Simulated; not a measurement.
**Levels of theory for Al4SbN3 (ordering on wurtzite)**

All numbers come from an electronic-structure code. All values are calculated for a non-magnetic cell, which may be hypothetical.

An ordered 8-atom cell of Al4SbN3 on the wurtzite lattice (P3m1) (no longer in that coordination), relaxed with r2SCAN. The symmetry is P3m1 (No. 156, trigonal); conventional cell a = 3.098 Å, c = 13.997 Å, 14.55 Å³ an atom. N is surrounded by 4 Al at 1.89–1.90 Å; N is surrounded by 4 Al at 1.88–1.93 Å; N is surrounded by 4 Al at 1.88–1.90 Å; Sb is surrounded by 1 Al at 2.75 Å and 6 Sb at 3.10 Å; Al is surrounded by 4 N at 1.88–1.90 Å; Al is surrounded by 1 N at 1.93 Å; Al is surrounded by 3 N at 1.89 Å and 1 Sb at 2.75 Å.

```
CELL_PARAMETERS angstrom
3.09839 0.00000 0.00000
-1.54920 2.68329 0.00000
0.00000 0.00000 13.99663
ATOMIC_POSITIONS crystal
N 0.66667 0.33333 0.93053
N 0.66667 0.33333 0.57478
N 0.33333 0.66667 0.75240
Sb 0.33333 0.66667 0.17015
Al 0.66667 0.33333 0.79470
Al 0.66667 0.33333 0.43712
Al 0.33333 0.66667 0.61665
Al 0.33333 0.66667 0.97366
```

Band edges at fixed r2SCAN geometry:
```tsv
level	k mesh	gap (eV)	kind	edges	least direct gap (eV)
PBE	12×12×2	none (overlap 2.88)	–	–	–
PBE+SOC	12×12×2	none (overlap 2.84)	–	–	–
r2SCAN	12×12×2	none (overlap 3.20)	–	–	–
```
All runs use a smearing of 0.02 eV.
Wave cutoffs: 420 eV, 500 eV (r2SCAN).
Points off the special ones are mesh points or PBE's searched band edges, reused at the other levels.

With r2SCAN the bands overlap by 3.20 eV (counted from 1, band 21 peaks at K–Γ (0.70 of the way from K) and band 22 bottoms out at H–A (0.25 of the way from H)): no gap. With PBE+SOC the bands overlap by 2.84 eV (counted from 1, band 42 peaks at K–Γ (0.70 of the way from K) and band 43 bottoms out at H–A (0.25 of the way from H)): no gap.

No level opens a gap, but no hybrid is among them, and semilocal functionals can close a real gap.

Only the levels marked +SOC include spin-orbit coupling.

Where bands overlap the cell is a metal at that level, and these k meshes limit energies, forces and stress.

Timing: 5 timed runs behind this (inputs of 8 atoms) needed 6.8 to 62 s of wall time each (median 34 s), on 4 threads of Arm Neoverse V2. Among them: PBE band structure, 6.8 s; r2SCAN single point, 9.5 s; r2SCAN relaxation, 49 s; PBE relaxation, 62 s. Launch command: `dft run input.yaml --threads 4 --pin off --max-ram 6451MiB --backend cpu --events-out ev --progress --plain --runs-dir out`. Each time covers all that its run computed. The hosts were shared with other jobs. The program was a development build.
